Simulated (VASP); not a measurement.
Wanted: the native input for a VASP 6.6.1 run.

```yaml
Task: relaxation of cell and atoms
Functional: LDA
Potentials_or_basis: VASP PAW LDA potentials, release 64 (Y_sv, Au)
Cutoff: 600 eV
k_mesh: 6 × 6 × 6
Occupations: fermi-dirac, width 0.05 eV
Spin: no spin polarisation
Further_INCAR_settings: ALGO = Normal; EDIFF = 1e-07; IBRION = 2; EDIFFG = -0.01; NSW = 60; ISIF = 3
```

The structure of YAu2 lies in POSCAR:

```
YAu2
1.0
    4.2499800000      0.0000000000      0.0000000000
    0.0000000000      4.2499800000      0.0000000000
    0.0000000000      0.0000000000      4.2109900000
Y Au
1 2
Direct
    0.0000000000      0.0000000000      0.0000000000
    0.0000000000      0.5000000000      0.5000000000
    0.5000000000      0.0000000000      0.5000000000
```

The cell was built by a generator and needn't be a form met in nature.

One way to write it, as run:

INCAR

```
PREC = Accurate
ENCUT = 600
EDIFF = 1E-7
ISMEAR = -1
SIGMA = 0.05
LREAL = F
LASPH = T
NELM = 80
ALGO = Normal
ISIF = 3
LWAVE = F
LCHARG = F
GGA = CA
IBRION = 2
NSW = 60
EDIFFG = -0.01
```

KPOINTS

```
Automatic mesh
0
Gamma
  6 6 6
```

Potentials or basis: VASP PAW LDA potentials, release 64 (Y_sv, Au).

Run with:

```sh
$ cat potpaw_LDA.64/Y_sv/POTCAR potpaw_LDA.64/Au/POTCAR > POTCAR
$ mpirun -np 1 vasp_std > vasp.out
```

It gave:

| Item | Value |
| --- | --- |
| Relaxed volume | 23.11 Å³/atom |
| Relaxed cell | a = 4.052 Å, b = 4.052 Å, c = 4.223 Å, α = 90.00°, β = 90.00°, γ = 90.00° |
| Space group after relaxing (to 0.05 Å) | P4/mmm (No. 123) |
| Energy gained by relaxing | 47.6 meV/atom |
| Ionic steps | 7 |
| Pressure after relaxing | 0.0 GPa |
| Band gap on the k mesh | none (metal or under the smearing width) |

Wall time 2.7 min on 1 thread of Intel(R) Xeon(R) Platinum 8488C (Sapphire Rapids), on a shared host, peak memory 0.24 GiB.
